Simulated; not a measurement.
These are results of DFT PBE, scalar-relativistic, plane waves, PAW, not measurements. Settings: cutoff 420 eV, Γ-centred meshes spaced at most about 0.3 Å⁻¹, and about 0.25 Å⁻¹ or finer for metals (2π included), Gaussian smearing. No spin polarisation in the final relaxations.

All energies are static (0 K, no zero-point motion). All come from trial cells, and lower structures may exist.

Question: Order these relaxed structures of Zn₂S by energy, lowest first, with the energy over the lowest of them.
A. Space group Fm-3m (No. 225), cubic, a = 6.181 Å. Around Zn lie 4 S at 2.68 Å and 6 Zn at 3.09 Å; S is surrounded by 8 Zn at 2.68 Å.
B. Space group I4/mcm (No. 140), tetragonal, a = 6.474 Å, c = 5.020 Å. Zn has 1 Zn at 2.43 Å and 2 S at 2.53 Å; around S lie 2 S at 2.51 Å and 4 Zn at 2.53 Å.
C. Space group P4/mmm (No. 123), tetragonal, a = 2.597 Å, c = 7.915 Å. Zn has 1 S at 2.58 Å and 5 Zn at 2.60–2.75 Å; S has 2 Zn at 2.58 Å and 4 S at 2.60 Å.
D. Space group P4/nmm (No. 129), tetragonal, a = 3.558 Å, c = 8.687 Å. Around Zn on a site of symmetry -4m2 lie 4 Zn at 2.52 Å; Zn on a site of symmetry 4mm is surrounded by 5 S at 2.49–2.54 Å, 4 Zn at 3.31 Å and 8 Zn at 3.56–3.72 Å; S has 5 Zn at 2.49–2.54 Å.

Answer: D (0 meV/atom), B (278 meV/atom), A (315 meV/atom), C (391 meV/atom). Forms: D P4/nmm; B I4/mcm; A anti-fluorite type, Fm-3m; C P4/mmm. Counting S atoms around Zn (those within 1.25 times the shortest such distance or 1.15 times the sum of covalent radii, 1.27 where that leaves under three; the shortest distance is added where it exceeds 1.18 times the sum of covalent radii; a slash parts the counts of unlike sites): D has Zn 4 from 3.4 Å/5; B has Zn 2; A has Zn 4; C has Zn 1.

Weakly bound directions are ill-defined at this level, which has no dispersion term (P4/nmm), and this can change margins and order among such cells. Cells relaxed within their symmetry can be saddle points. Some types were kept out of the candidates beforehand, so the set may lack a known form.

Run times: 4 of the runs behind this (PBE cell relaxation; inputs of 3 to 6 atoms) needed 16 s to 1.7 min of wall time each, on one thread of Intel Xeon 6975P-C (Granite Rapids). Launch command: `dft run input.yaml --threads 1 --pin off --max-ram 2560MiB --backend cpu --events-out ev --progress --plain --runs-dir out`. The hosts were shared, so the times are rough. The program was a development build.
